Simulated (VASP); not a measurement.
**CaS in VASP: how settings move the PBEsol single point**

Aim: see what changed inputs do to the PBEsol single point of CaS (rocksalt), strained and with displaced atoms.

Program: VASP 6.6.1. PAW datasets, plane waves. Spin-unpolarised throughout; all numbers are computed.

### Step 1. The cell

It is triclinic, P1 (No. 1); conventional cell a = 3.922 Å, b = 3.942 Å, c = 4.015 Å, α = 61.1°, β = 61.5°, γ = 62.2°, 22.73 Å³ an atom. Around Ca lie 6 S at 2.76–2.88 Å; around S lie 6 Ca at 2.76–2.88 Å.

Structure file:

```cif
data_structure
_symmetry_space_group_name_H-M 'P 1'
_symmetry_Int_Tables_number 1
_cell_length_a 4.0149
_cell_length_b 4.0562
_cell_length_c 4.0434
_cell_angle_alpha 60.248
_cell_angle_beta 58.577
_cell_angle_gamma 58.145
_cell_volume 45.45
loop_
_atom_site_label
_atom_site_type_symbol
_atom_site_fract_x
_atom_site_fract_y
_atom_site_fract_z
_atom_site_occupancy
Ca1 Ca 0.99370 0.00260 0.00280 1
S1 S 0.48470 0.51310 0.50100 1
```

### Step 2. Baseline

INCAR

```
ENCUT = 520.000000
SIGMA = 0.020000
EDIFF = 1.00e-07
GGA = PS
PREC = Accurate
IBRION = -1
ISIF = 2
ISMEAR = -1
NBANDS = 15
NELM = 120
NSW = 0
LASPH = .TRUE.
LCHARG = .FALSE.
LWAVE = .FALSE.
LREAL = .FALSE.
```

KPOINTS

```
KPOINTS created by Atomic Simulation Environment
0
Gamma
6 6 6
0 0 0
```

POSCAR

```
Ca S
 1.0000000000000000
     0.0835000000000000    2.8268000000000000    2.8498000000000001
     2.8273999999999999    0.0250000000000000    2.9083000000000001
     2.8300000000000001    2.8879000000000001    0.0224000000000000
 Ca  S
   1   1
Cartesian
  0.0982491900000000  2.8171422800000006  2.8394705600000001
  2.9090413900000001  2.8298153600000000  2.8847691900000001
```

Potentials: the recommended PBE PAW datasets, 16 valence electrons.

On the command line:

```
$ mpirun -np 1 vasp_std
```

The closing lines of the self-consistent loop in OSZICAR:

```text
DAV:  11    -0.108960799015E+02   -0.10347E-04   -0.21726E-05  4130   0.449E-02    0.131E-02
DAV:  12    -0.108960798307E+02    0.70784E-07   -0.16191E-06  4803   0.854E-03    0.364E-03
DAV:  13    -0.108960797795E+02    0.51187E-07   -0.14534E-07  3523   0.301E-03
   1 F= -.10896080E+02 E0= -.10896080E+02  d E =-.886882E-12
```

It took 2 min on 1 MPI rank of Intel Xeon Platinum 8488C, shared host; peak memory 0.22 GiB.

Values of the reference: energy (σ→0) -10.8961 eV, pressure -0.71 GPa, gap on the mesh 2.06 eV.

### Step 3. Variant 1

INCAR is that of step 2.

KPOINTS

```
KPOINTS created by Atomic Simulation Environment
0
Gamma
3 3 3
0 0 0
```

POSCAR is that of step 2.

On the command line:

```
$ mpirun -np 1 vasp_std
```

Standard output, without the iteration lines:

```text
POSCAR found type information on POSCAR CaS
 POSCAR found :  2 types and       2 ions
 -----------------------------------------------------------------------------
|                                                                             |
|                                                                             |
|     You enforced a specific xc type in the INCAR file but a different       |
|     I HOPE YOU KNOW WHAT YOU ARE DOING!                                     |
|                                                                             |
 -----------------------------------------------------------------------------

 LDA part: xc-table for (Slater+PW92), standard interpolation
 POSCAR, INCAR and KPOINTS ok, starting setup
 FFT: planning ... GRIDC
 FFT: planning ... GRID_SOFT
 FFT: planning ... GRID
 WAVECAR not read
 entering main loop
```

OSZICAR:

```text
N       E                     dE             d eps       ncg     rms          rms(c)
DAV:   1     0.108844510663E+03    0.10884E+03   -0.73480E+03   420   0.988E+02
DAV:   2    -0.618886275352E+01   -0.11503E+03   -0.10853E+03   504   0.259E+02
DAV:   3    -0.108428618000E+02   -0.46540E+01   -0.46129E+01   561   0.494E+01
DAV:   4    -0.110755972220E+02   -0.23274E+00   -0.23257E+00   595   0.919E+00
DAV:   5    -0.110774047493E+02   -0.18075E-02   -0.18068E-02   574   0.939E-01    0.491E+00
DAV:   6    -0.108366822271E+02    0.24072E+00   -0.34990E-01   483   0.322E+00    0.315E+00
DAV:   7    -0.108202648721E+02    0.16417E-01   -0.10507E-01   587   0.203E+00    0.151E+00
DAV:   8    -0.108222947065E+02   -0.20298E-02   -0.14598E-02   511   0.103E+00    0.229E-01
DAV:   9    -0.108220042581E+02    0.29045E-03   -0.10033E-03   546   0.291E-01    0.731E-02
DAV:  10    -0.108221391559E+02   -0.13490E-03   -0.16555E-04   508   0.917E-02    0.164E-02
DAV:  11    -0.108221516247E+02   -0.12469E-04   -0.24076E-05   504   0.458E-02    0.142E-02
DAV:  12    -0.108221518167E+02   -0.19200E-06   -0.15152E-06   557   0.903E-03    0.323E-03
DAV:  13    -0.108221517133E+02    0.10337E-06   -0.13186E-07   431   0.310E-03    0.920E-04
DAV:  14    -0.108221517093E+02    0.39963E-08   -0.28438E-08   350   0.128E-03
   1 F= -.10822152E+02 E0= -.10822152E+02  d E =-.651721E-11
```

Parts of OUTCAR:

```text
k-points           NKPTS =     14   k-points in BZ     NKDIM =     14   number of bands    NBANDS=     15

   NELECT =      16.0000    total number of electrons

   dimension x,y,z NGX =    30 NGY =   30 NGZ =   30
   dimension x,y,z NGXF=    60 NGYF=   60 NGZF=   60

  energy-cutoff  :      520.00
  volume of cell :       45.45
      direct lattice vectors                 reciprocal lattice vectors
     0.083500000  2.826800000  2.849800000    -0.184767864  0.179682115  0.178083624
     2.827400000  0.025000000  2.908300000     0.179670276 -0.177392039  0.170695961
     2.830000000  2.887900000  0.022400000     0.179303314  0.171927490 -0.175793548

 k-points in reciprocal lattice and weights: KPOINTS created by Atomic Simulation Env
   0.00000000  0.00000000  0.00000000       0.037
   0.33333333  0.00000000  0.00000000       0.074
   0.00000000  0.33333333  0.00000000       0.074
   0.33333333  0.33333333  0.00000000       0.074
  -0.33333333  0.33333333  0.00000000       0.074
   0.00000000  0.00000000  0.33333333       0.074
   0.33333333  0.00000000  0.33333333       0.074
  -0.33333333 -0.00000000  0.33333333       0.074
[... 6 more k-points ...]

 E-fermi :   3.3880

 k-point     1 :       0.0000    0.0000    0.0000
  band No.  band energies     occupation
      1     -36.1950      2.00000
      2     -17.2631      2.00000
      3     -17.2590      2.00000
      4     -17.2541      2.00000
      5      -8.5687      2.00000
      6       2.7221      2.00000
      7       2.7764      2.00000
      8       2.9401      2.00000
      9       6.6259      0.00000
     10       6.7326      0.00000
     11       6.8252      0.00000
     12       7.1518      0.00000
     13       7.4618      0.00000
     14       7.6118      0.00000
     15      13.4557      0.00000

 k-point     2 :       0.3333    0.0000    0.0000
  band No.  band energies     occupation
      1     -36.1838      2.00000
      2     -17.4108      2.00000
      3     -17.2767      2.00000
      4     -17.2641      2.00000
      5      -7.9045      2.00000
      6       0.2716      2.00000
      7       1.6904      2.00000
      8       1.7390      2.00000
      9       7.1144      0.00000
     10       8.1764      0.00000
     11       8.2171      0.00000
     12       9.4732      0.00000
     13       9.7804      0.00000
     14       9.9698      0.00000
     15      13.0084      0.00000

 k-point     3 :       0.0000    0.3333    0.0000
  band No.  band energies     occupation
      1     -36.1853      2.00000
      2     -17.3997      2.00000
      3     -17.2771      2.00000
      4     -17.2614      2.00000
      5      -7.9398      2.00000
      6       0.1986      2.00000
      7       1.7553      2.00000
      8       1.9440      2.00000
      9       7.2185      0.00000
     10       8.0917      0.00000
     11       8.3039      0.00000
     12       9.3542      0.00000
     13       9.7411      0.00000
     14       9.9206      0.00000
     15      12.9336      0.00000

[... the tables of k-points 4 to 14 left out ...]

  Total        0.4789442     -0.1913141     -0.4352769     -0.3067654      0.1066060     -0.2844303
  in kB       16.8822190     -6.7435952    -15.3429969    -10.8131195      3.7577351    -10.0258350
  external PRESSURE =      -1.7347911 kB  Pullay stress =       0.0000000 kB

 POSITION                                       TOTAL-FORCE (eV/Angst)
 -----------------------------------------------------------------------------------
      0.09825      2.81714      2.83947         0.083979     -0.074383      0.011570
      2.90904      2.82982      2.88477        -0.083979      0.074383     -0.011570
 -----------------------------------------------------------------------------------
    total drift:                               -0.000012     -0.000022      0.000084

  FREE ENERGIE OF THE ION-ELECTRON SYSTEM (eV)
  ---------------------------------------------------
  free  energy   TOTEN  =       -10.8221517093 eV

  energy  without entropy=      -10.8221517093  energy(sigma->0) =      -10.82215171
```

Run time: 20 s. Hardware: 1 MPI rank of Intel Xeon Platinum 8488C, shared host; peak memory 0.16 GiB.

Changed: mesh 3×3×3. The run ends normally. Against the reference the energy moves by +37.0 meV/atom; the pressure goes from -0.7 to -0.2 GPa, the gap on the mesh goes from 2.06 to 2.38 eV. These settings are too coarse to quote the result as the crystal's.

### Step 4. Variant 2

INCAR

```
ENCUT = 520.000000
SIGMA = 0.020000
EDIFF = 1.00e-07
PREC = Accurate
IBRION = -1
ISIF = 2
ISMEAR = -1
NBANDS = 15
NSW = 0
LASPH = .TRUE.
LCHARG = .FALSE.
LWAVE = .FALSE.
LREAL = .FALSE.
METAGGA = MBJ
NELM = 87
```

KPOINTS is that of step 2.

POSCAR is that of step 2.

On the command line:

```
$ mpirun -np 1 vasp_std
```

Standard output, without the iteration lines:

```text
POSCAR found type information on POSCAR CaS
 POSCAR found :  2 types and       2 ions
 -----------------------------------------------------------------------------
|                                                                             |
|                                                                             |
|     You enforced a specific xc type in the INCAR file but a different       |
|     I HOPE YOU KNOW WHAT YOU ARE DOING!                                     |
|                                                                             |
 -----------------------------------------------------------------------------

 LDA part: xc-table for (None), standard interpolation
 POSCAR, INCAR and KPOINTS ok, starting setup
 FFT: planning ... GRIDC
 FFT: planning ... GRID_SOFT
 FFT: planning ... GRID
 WAVECAR not read
 entering main loop
```

OSZICAR, cut to the lines that bear on the results:

```text
N       E                     dE             d eps       ncg     rms          rms(c)
DAV:   1     0.195503546625E+03    0.19550E+03   -0.75088E+03  3360   0.997E+02
DAV:   2     0.822041522886E+02   -0.11330E+03   -0.10687E+03  4235   0.251E+02
DAV:   3     0.775939616558E+02   -0.46102E+01   -0.45501E+01  4795   0.472E+01
DAV:   4     0.773838353043E+02   -0.21013E+00   -0.20989E+00  4492   0.909E+00
DAV:   5     0.773818230308E+02   -0.20123E-02   -0.20122E-02  4525   0.834E-01    0.893E+00
DAV:   6     0.761813255975E+02   -0.12005E+01   -0.57315E+00  4850   0.172E+01    0.115E+01
DAV:   7     0.755288090006E+02   -0.65252E+00   -0.16780E+00  3507   0.106E+01    0.148E+01
DAV:   8     0.767851544430E+02    0.12563E+01   -0.10265E+00  4116   0.624E+00    0.600E+00
DAV:   9     0.770751958496E+02    0.29004E+00   -0.49046E-01  3864   0.552E+00    0.627E+00
DAV:  10     0.774475985645E+02    0.37240E+00   -0.72455E-02  4249   0.237E+00    0.661E+00
[... 32 lines left out ...]
DAV:  43     0.781847113586E+02   -0.23620E-04   -0.39373E-10  1680   0.159E-04    0.260E-04
DAV:  44     0.781847092693E+02   -0.20893E-05   -0.20451E-10  1680   0.111E-04    0.427E-04
DAV:  45     0.781846847690E+02   -0.24500E-04   -0.23884E-10  1680   0.115E-04    0.472E-05
DAV:  46     0.781846834552E+02   -0.13138E-05   -0.94651E-11  1680   0.805E-05    0.114E-04
DAV:  47     0.781846749884E+02   -0.84668E-05   -0.37027E-11  1680   0.443E-05    0.824E-06
DAV:  48     0.781846763311E+02    0.13426E-05   -0.23454E-11  1680   0.368E-05    0.605E-05
DAV:  49     0.781846746363E+02   -0.16947E-05   -0.66240E-12  1680   0.187E-05    0.228E-05
DAV:  50     0.781846747891E+02    0.15280E-06   -0.18899E-12  1680   0.106E-05    0.284E-05
DAV:  51     0.781846733436E+02   -0.14455E-05   -0.27401E-12  1680   0.826E-06    0.138E-06
DAV:  52     0.781846733017E+02   -0.41912E-07    0.42524E-13  1680   0.649E-06
   1 F= 0.78184673E+02 E0= 0.78184673E+02  d E =-.291078E-12
```

From OUTCAR:

```text
k-points           NKPTS =    112   k-points in BZ     NKDIM =    112   number of bands    NBANDS=     15

   NELECT =      16.0000    total number of electrons

   dimension x,y,z NGX =    30 NGY =   30 NGZ =   30
   dimension x,y,z NGXF=    60 NGYF=   60 NGZF=   60

  energy-cutoff  :      520.00
  volume of cell :       45.45
      direct lattice vectors                 reciprocal lattice vectors
     0.083500000  2.826800000  2.849800000    -0.184767864  0.179682115  0.178083624
     2.827400000  0.025000000  2.908300000     0.179670276 -0.177392039  0.170695961
     2.830000000  2.887900000  0.022400000     0.179303314  0.171927490 -0.175793548

 k-points in reciprocal lattice and weights: KPOINTS created by Atomic Simulation Env
   0.00000000  0.00000000  0.00000000       0.005
   0.16666667 -0.00000000 -0.00000000       0.009
   0.33333333  0.00000000  0.00000000       0.009
   0.50000000  0.00000000  0.00000000       0.005
   0.00000000  0.16666667 -0.00000000       0.009
   0.16666667  0.16666667  0.00000000       0.009
   0.33333333  0.16666667  0.00000000       0.009
   0.50000000  0.16666667 -0.00000000       0.009
[... 104 more k-points ...]

 E-fermi :   3.2451

 k-point     1 :       0.0000    0.0000    0.0000
  band No.  band energies     occupation
      1     -37.1516      2.00000
      2     -17.6932      2.00000
      3     -17.6841      2.00000
      4     -17.6754      2.00000
      5      -8.6322      2.00000
      6       2.5487      2.00000
      7       2.6107      2.00000
      8       2.7757      2.00000
      9       7.4972      0.00000
     10       7.5375      0.00000
     11       7.7842      0.00000
     12       7.8329      0.00000
     13       7.8623      0.00000
     14       8.5771      0.00000
     15      15.2132      0.00000

 k-point     2 :       0.1667   -0.0000   -0.0000
  band No.  band energies     occupation
      1     -37.1486      2.00000
      2     -17.7346      2.00000
      3     -17.6887      2.00000
      4     -17.6778      2.00000
      5      -8.4504      2.00000
      6       1.8982      2.00000
      7       2.1965      2.00000
      8       2.2583      2.00000
      9       7.7707      0.00000
     10       7.8890      0.00000
     11       7.9558      0.00000
     12       8.5308      0.00000
     13       8.5698      0.00000
     14       9.6256      0.00000
     15      14.5514      0.00000

 k-point     3 :       0.3333    0.0000    0.0000
  band No.  band energies     occupation
      1     -37.1426      2.00000
      2     -17.8160      2.00000
      3     -17.6977      2.00000
      4     -17.6821      2.00000
      5      -8.0581      2.00000
      6       0.5575      2.00000
      7       1.6355      2.00000
      8       1.7028      2.00000
      9       8.2099      0.00000
     10       8.8271      0.00000
     11       8.8450      0.00000
     12       9.9963      0.00000
     13      10.0824      0.00000
     14      10.5819      0.00000
     15      13.7315      0.00000

[... the tables of k-points 4 to 112 left out ...]

  Total      -37.1226251    -37.3956459    -37.4811354     -0.3774700      0.1323124     -0.3458629
  in kB    -1308.5288541  -1318.1525154  -1321.1659203    -13.3053742      4.6638564    -12.1912589
  external PRESSURE =   -1315.9490966 kB  Pullay stress =       0.0000000 kB

 POSITION                                       TOTAL-FORCE (eV/Angst)
 -----------------------------------------------------------------------------------
      0.09825      2.81714      2.83947         0.018688     -0.003219     -0.004917
      2.90904      2.82982      2.88477        -0.018688      0.003219      0.004917
 -----------------------------------------------------------------------------------
    total drift:                               -0.040449      0.052061     -0.014881

  FREE ENERGIE OF THE ION-ELECTRON SYSTEM (eV)
  ---------------------------------------------------
  free  energy   TOTEN  =        78.1846733017 eV

  energy  without entropy=       78.1846733017  energy(sigma->0) =       78.18467330
```

Wall time 7.9 min (1 MPI rank of Intel Xeon Platinum 8488C, shared host); peak memory 0.23 GiB.

Changed: METAGGA = MBJ, NELM = 87. The run ends normally. Its total energy is on another scale than the reference's; the gap on the mesh goes from 2.06 to 3.27 eV. The functional is now the modified Becke-Johnson potential, on datasets made with PBE. It is a potential without an energy, so only its levels mean something.

### Step 5. Side by side

| run | changed | ending | energy change (meV/atom) | pressure (GPa) | gap on the mesh (eV; negative: overlap) | electronic steps | time | usable |
| --- | --- | --- | --- | --- | --- | --- | --- | --- |
| ref. | – | converged | 0 | -0.7 | 2.06 | 13 | 2 min | yes |
| 1 | mesh 3×3×3 | converged | 37.0 | -0.2 | 2.38 | 14 | 20 s | no |
| 2 | METAGGA = MBJ, NELM = 87 | converged | – | – | 3.27 | 52 | 7.9 min | yes |

**Reading.** Of 2 altered inputs, 1 ended normally on a faulty or unsound input, 1 gave usable results.
